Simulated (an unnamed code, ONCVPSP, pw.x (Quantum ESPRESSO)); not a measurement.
From atom to crystal: ONCV potential for Ru (Z = 44)

ONCVPSP 4.0.1.1 (patched build) input, shortened (lines: element, Z, core and valence counts, functional; n l f; lmax; l rc ep ncon nbas qcut; lloc lpopt rc5 dvloc0; l nproj debl; icmod fcfact rcfact), PBE, scalar-relativistic:

```
  Ru 44.00    6    4        4      upf
    1    0    2.00
    2    0    2.00
    2    1    6.00
    3    0    2.00
    3    1    6.00
    3    2   10.00
    4    0    2.00
    4    1    6.00
    4    2    7.00
    5    0    0.50
    2
    0    1.75    0.00    4    7    5.70
    1    1.65    0.00    4    7    6.90
    2    2.00    0.00    3    8    6.80
    4    5    1.10    8.00
    0    2    2.80
    1    1    2.10
    2    1    4.00
    3    5.25    1.05
```

Atomic tests: cutoffs needed: 18 Ha and 21 Ha (the cutoffs (Ha) at which the residual kinetic energy of the hardest occupied pseudo-wave falls to 1 and 0.1 mHa per electron); ghost test: no bound ghost flagged; no localised positive-energy state flagged; largest excitation error: -4.1 meV (all-electron minus pseudo) for 4s2 4p6 4d6 5s0, out of 4 test configurations.

Crystal test: fcc Ru in pw.x 7.5, no spin, 15³ k-points, Fermi–Dirac smearing 0.01 Ry, cutoffs 50/200 Ry. The reference is all-electron LAPW (unnamed code) with the same functional, mesh and smearing; V0 and B0 come from Birch–Murnaghan fits to the pressures at five volumes. Errors are pseudo minus all-electron; Δ is the rms difference of the E(V) curves that follow from these fits, minima aligned, over ±6 % about the mean V0. Mesh and smearing are coarse, so the numbers serve the comparison and aren't converged zero-temperature values; the lattice is a test structure that the element need not adopt.

```
V (Å³/atom)  P all-electron (GPa)  P pseudo (GPa)
     13.123                 18.67           17.55
     13.469                  9.10            7.92
     13.814                  0.83           -0.41
     14.159                 -6.32           -7.59
     14.505                -12.49          -13.78
```

All-electron: a0 = 3.812 Å (V0 = 13.85 Å³/atom), B0 = 303.1 GPa.

Pseudopotential: mean pressure error (GPa): -1.22; a0 (Å): 3.807; a0 error (%): -0.13; B0 error (%): +2.5; Δ (meV/atom): 3.7.

Problem. At the middle volume, how do free energy and pressure move when the wave cutoff is lowered (ecutrho kept at four times it)?

Solution.

| cutoff (Ry) | shift of F (meV/atom) | shift of P (GPa) |
| --- | --- | --- |
| 22 | +8808.8 | -373.33 |
| 30 | +939.1 | -69.29 |
| 40 | +23.6 | -3.00 |

The run at the middle volume (120 k-points, 9 iterations) took about 23 s on one core of a shared host (Neoverse-N1, 64 threads, 124 GiB, load 59).
